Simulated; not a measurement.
A crystal relaxed with r2SCAN has space group Cm (No. 8) and a = 11.358 Å, b = 3.406 Å, c = 5.942 Å, β = 99.9°.

| atom | site | x | y | z |
| --- | --- | --- | --- | --- |
| Al | 2a | 0.0001 | 0.0000 | 0.0017 |
| In | 2a | 0.0001 | 0.5000 | 0.5005 |
| In | 2a | 0.2459 | 0.5000 | 0.2401 |
| In | 2a | 0.2551 | 0.0000 | 0.7614 |
| Xx | 2a | 0.4495 | 0.0000 | 0.8446 |
| Xx | 2a | 0.4396 | 0.5000 | 0.2833 |
| Xx | 2a | 0.1680 | 0.0000 | 0.0545 |
| Xx | 2a | 0.1917 | 0.5000 | 0.5640 |

The r2SCAN gap is direct at Γ: 0.57 eV. With HSE06 the gap is 1.25 eV and direct, at Γ. With PBE the gap is 0.26 eV and direct, at Γ. Meshes: r2SCAN 8×8×4, HSE06 4×4×4, PBE 8×8×4. r2SCAN's ε∞ is 7.0, 7.3 and 7.0 along x, y and z.

Question: Which element is Xx?
A. Sb
B. P
C. As
D. N

Answer: D. Xx is N: AlIn3N4, ordered on the zincblende lattice (Cm) with 8 atoms a cell. Al has 4 N at 1.88–1.98 Å; In has 4 N at 2.14–2.22 Å; In has 4 N at 2.12–2.17 Å; In has 4 N at 2.12–2.18 Å; N has 2 Al at 1.98 Å and 2 In at 2.18–2.22 Å; N has 1 Al at 1.91 Å and 3 In at 2.17–2.18 Å; N has 1 Al at 1.88 Å and 3 In at 2.14–2.15 Å; N has 4 In at 2.12–2.14 Å.

(Calculated; spin-unpolarised; the phase may be known or hypothetical.)

Spin-orbit coupling is left out, which matters wherever the heavy atoms make up the band edges.

The meshes of the hybrids are coarse, so their gaps aren't converged to the digits shown.

For a response run the program warns that the ground state's bands aren't all converged, so ε∞ carries an extra error.

Timing: 7 timed runs behind this (inputs of 8 atoms) took 20 s to 2.9 min of wall time each (median 76 s), on 2 threads of AMD EPYC 7R13 (Zen 3), plus one NVIDIA H100 GPU for 3 of the runs. Among them: PBE band structure, 20 s on 2 threads; r2SCAN single point, 34 s on 2 threads; PBE relaxation, 94 s on 2 threads; r2SCAN relaxation, 95 s on 2 threads. The times give a sense of scale, and aren't a controlled comparison. The hosts were shared, so the times are rough. The program was a development build.
